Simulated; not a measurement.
Theory: DFT PBE, scalar-relativistic, plane waves, PAW. Settings: cutoff 420 eV, Γ-centred meshes spaced at most about 0.3 Å⁻¹, and about 0.25 Å⁻¹ or finer for metals (2π included), Gaussian smearing. No spin polarisation.

Each guess is relaxed in cell and atoms at zero pressure, on a coarse mesh first where it starts far from rest and then on a converged one. The steps can't lower the symmetry of the start, but it can rise. Energies are static (0 K, no zero-point motion).

Two unrelaxed guesses for Li2AlH5:

Guess 1.

```yaml
crystal:
  lattice:
    - [3.61728, 0.00000, 0.00000]
    - [-1.80864, 3.13266, 0.00000]
    - [0.00000, 0.00000, 6.77669]
  atoms:
    - { symbol: Li, position: [0.00000, 0.00000, 0.82766] }
    - { symbol: Li, position: [0.00000, 0.00000, 0.17234] }
    - { symbol: Al, position: [0.00000, 0.00000, 0.50000] }
    - { symbol: H, position: [0.33333, 0.66667, 0.56577] }
    - { symbol: H, position: [0.66667, 0.33333, 0.43423] }
    - { symbol: H, position: [0.33333, 0.66667, 0.37702] }
    - { symbol: H, position: [0.66667, 0.33333, 0.62298] }
    - { symbol: H, position: [0.00000, 0.00000, 0.00000] }
```

Guess 2.

```yaml
crystal:
  lattice:
    - [3.37536, 0.00000, 0.00000]
    - [-1.68768, 2.92315, 0.00000]
    - [0.00000, 0.00000, 7.83798]
  atoms:
    - { symbol: Li, position: [0.33333, 0.66667, 0.77291] }
    - { symbol: Li, position: [0.66667, 0.33333, 0.47160] }
    - { symbol: Al, position: [0.00000, 0.00000, 0.23907] }
    - { symbol: H, position: [0.33333, 0.66667, 0.01727] }
    - { symbol: H, position: [0.00000, 0.00000, 0.00129] }
    - { symbol: H, position: [0.50093, 0.49907, 0.62312] }
    - { symbol: H, position: [0.50093, 0.00187, 0.62312] }
    - { symbol: H, position: [0.99813, 0.49907, 0.62312] }
```

Question: Where do they end, and which end is lower?

Answer: Guess 2 ends lower, by 20 meV/atom. Guess 1: P-3m1 at 9.6 Å³/atom → P6/mmm at 17.8 Å³/atom; Guess 2: P3m1 at 9.7 Å³/atom → P3m1 at 8.4 Å³/atom. Counting H atoms around Al and Li (those within 1.25 times the shortest such distance or 1.15 times the sum of covalent radii; the shortest distance is added where it is long for a bond; a slash parts the counts of unlike sites), the end of guess 1 has Li 1, Al 12 from 2.5 Å and the end of guess 2 has Li 3/7, Al 4. The end of guess 1 holds H–H pairs (shortest 0.81 Å); in the end of guess 2 the shortest H–H distance is 1.50 Å. End of guess 1. Conventional cell: a = 4.306 Å, c = 8.873 Å. Li is surrounded by 1 H at 1.66 Å and 1 Al at 2.78 Å; Al is surrounded by 12 H at 2.52 Å and 2 Li at 2.78 Å; H on a site of symmetry 3m has 1 H at 0.81 Å, 3 H at 2.49 Å, 3 Al at 2.52 Å and 3 H at 2.61 Å; 1 more site not described. End of guess 2. Conventional cell: a = 3.083 Å, c = 8.142 Å. Around Li on its first site lie 4 H at 1.86–1.91 Å and 3 H at 2.03 Å; around Al lie 4 H at 1.84–1.86 Å; H on a site of symmetry 3m has 3 Al at 1.84 Å, 1 Li at 1.91 Å and 3 H at 2.25 Å; 3 more sites not described.

Ends held by symmetry can be saddle points. Even the lowest of the cells shown lies +0.29 eV/atom against the elements. The k mesh leaves some 4 meV/atom of noise in the energy of each metallic cell. No dispersion correction is applied, so the spacing and binding between layers, chains or molecules are poorly described (P6/mmm), and this can change margins and order among such cells. With hydrogen, zero-point motion can shift such differences by 10 meV/atom or more. Some candidate types were left out of the draw beforehand, so a known form may be missing.
